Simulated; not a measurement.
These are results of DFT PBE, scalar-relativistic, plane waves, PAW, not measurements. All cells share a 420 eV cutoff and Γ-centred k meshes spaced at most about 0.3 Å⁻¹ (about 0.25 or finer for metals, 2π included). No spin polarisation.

Temperature and zero-point effects are left out.

Two relaxed structures of CdHg2S3:

A.

```yaml
crystal:
  lattice:
    - [4.22357, 0.00000, 0.00000]
    - [-2.11178, 3.65772, 0.00000]
    - [0.00000, 0.00000, 10.32664]
  atoms:
    - { symbol: Cd, position: [0.33333, 0.66667, 0.33443] }
    - { symbol: Hg, position: [0.00000, 0.00000, 0.00098] }
    - { symbol: Hg, position: [0.66667, 0.33333, 0.66526] }
    - { symbol: S, position: [0.00000, 0.00000, 0.75011] }
    - { symbol: S, position: [0.66667, 0.33333, 0.41389] }
    - { symbol: S, position: [0.33333, 0.66667, 0.08532] }
```

B.

```yaml
crystal:
  lattice:
    - [-2.11215, 2.11215, 8.94124]
    - [2.11215, -2.11215, 8.94124]
    - [2.11215, 2.11215, -8.94124]
  atoms:
    - { symbol: Cd, position: [0.00000, 0.00000, 0.00000] }
    - { symbol: Hg, position: [0.66594, 0.66594, 0.00000] }
    - { symbol: Hg, position: [0.33406, 0.33406, 0.00000] }
    - { symbol: S, position: [0.41825, 0.91825, 0.50000] }
    - { symbol: S, position: [0.08175, 0.58175, 0.50000] }
    - { symbol: S, position: [0.75000, 0.25000, 0.50000] }
```

Task: Which placement of the atoms is lower in energy, and by how much?

Result: They are level within the accuracy (under 1 meV/atom apart). The two share one framework of sites and differ in which element sits where. A has Cd and Hg ordered on zinc blende sites, space group P3m1 (No. 156), 26.6 Å³/atom and no gap on its mesh; B has Cd and Hg ordered on zinc blende sites, space group I-4m2 (No. 119), 26.6 Å³/atom and no gap. Counting S atoms around Cd and Hg (those within 1.25 times the shortest such distance or 1.15 times the sum of covalent radii, 1.27 where that leaves under three), A and B both have Cd 4, Hg 4. In A, around Cd lie 4 S at 2.57 Å; Hg on its first site is surrounded by 4 S at 2.59 Å; S on its first site is surrounded by 4 Hg at 2.59 Å; 3 more sites not described. In B, Cd is surrounded by 4 S at 2.57 Å; Hg is surrounded by 4 S at 2.59 Å; S on a site of symmetry 2mm is surrounded by 2 Cd at 2.57 Å and 2 Hg at 2.59 Å; 1 more site not described. Both come from invented guesses.

The k mesh leaves some 4 meV/atom of noise in the energy of each metallic cell. Spin–orbit coupling, which can matter for Hg, is left out. Cells relaxed within their symmetry can be saddle points.
